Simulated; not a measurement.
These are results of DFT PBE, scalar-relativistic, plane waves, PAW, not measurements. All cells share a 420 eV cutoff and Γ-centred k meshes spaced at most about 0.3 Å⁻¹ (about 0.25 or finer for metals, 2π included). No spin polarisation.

Temperature and zero-point effects are left out.

Question: Order these relaxed structures of GaSe3 by energy, lowest first, with the energy over the lowest of them.
A.

```
CELL_PARAMETERS angstrom
0.00000 3.44254 3.44254
3.44254 0.00000 3.44254
3.44254 3.44254 0.00000
ATOMIC_POSITIONS crystal
Ga 0.00000 0.00000 0.00000
Se 0.50000 0.50000 0.50000
Se 0.25000 0.25000 0.25000
Se 0.75000 0.75000 0.75000
```

B.

```
CELL_PARAMETERS angstrom
6.52143 0.00000 0.00000
-3.26072 5.64773 0.00000
0.00000 0.00000 5.71005
ATOMIC_POSITIONS crystal
Ga 0.33333 0.66667 0.25000
Ga 0.66667 0.33333 0.75000
Se 0.79546 0.59091 0.25000
Se 0.20454 0.79546 0.75000
Se 0.40909 0.20454 0.25000
Se 0.20454 0.40909 0.75000
Se 0.79546 0.20454 0.25000
Se 0.59091 0.79546 0.75000
```

C.

```
CELL_PARAMETERS angstrom
5.04198 0.00000 0.00000
0.00000 5.04198 0.00000
0.00000 0.00000 5.04198
ATOMIC_POSITIONS crystal
Ga 0.00000 0.00000 0.00000
Se 0.50000 0.00000 0.00000
Se 0.00000 0.50000 0.00000
Se 0.00000 0.00000 0.50000
```

D.

```
CELL_PARAMETERS angstrom
-3.45423 3.45423 4.94798
3.45423 -3.45423 4.94798
3.45423 3.45423 -4.94798
ATOMIC_POSITIONS crystal
Ga 0.50000 0.50000 0.00000
Ga 0.00000 0.00000 0.00000
Se 0.38233 0.88233 0.26465
Se 0.88233 0.61767 0.50000
Se 0.75000 0.75000 0.00000
Se 0.61767 0.11767 0.73535
Se 0.11767 0.38233 0.50000
Se 0.25000 0.25000 0.00000
```

E.

```
CELL_PARAMETERS angstrom
5.52701 0.00000 0.00000
0.00000 5.52701 0.00000
0.00000 0.00000 5.52701
ATOMIC_POSITIONS crystal
Ga 0.00000 0.00000 0.00000
Ga 0.50000 0.50000 0.50000
Se 0.00000 0.50000 0.25000
Se 0.00000 0.50000 0.75000
Se 0.25000 0.00000 0.50000
Se 0.75000 0.00000 0.50000
Se 0.50000 0.75000 0.00000
Se 0.50000 0.25000 0.00000
```

Answer: D (0 meV/atom), B (204 meV/atom), A (238 meV/atom), E (319 meV/atom), C (367 meV/atom). Forms: D I4/mcm; B P6_3/mmc; A BiF3 (D0_3) type, Fm-3m; E Pm-3n; C ReO3 type, Pm-3m. Counting Se atoms around Ga (those within 1.25 times the shortest such distance or 1.15 times the sum of covalent radii; a plus sign parts nearer from farther groups; the shortest distance is added where it exceeds 1.18 times the sum of covalent radii): D has Ga 2+4; B has Ga 12 from 3.2 Å; A has Ga 8+6 from 3.0 Å; E has Ga 12 from 3.1 Å; C has Ga 6. D holds Se–Se pairs (shortest 2.30 Å); B holds Se–Se units of three or more atoms (shortest 2.52 Å) (bonds between like non-metal atoms; other contacts aren't counted). All come from invented guesses. Even the lowest of the cells shown lies +0.10 eV/atom against the elements.

In Fm-3m, Pm-3m an odd number of electrons in the primitive cell allows no gap without spin; a larger cell or a magnetic state could open one. Cells relaxed within their symmetry can be saddle points. Some structure types and database cells were kept out of the candidates from the start, so a known form may be missing.
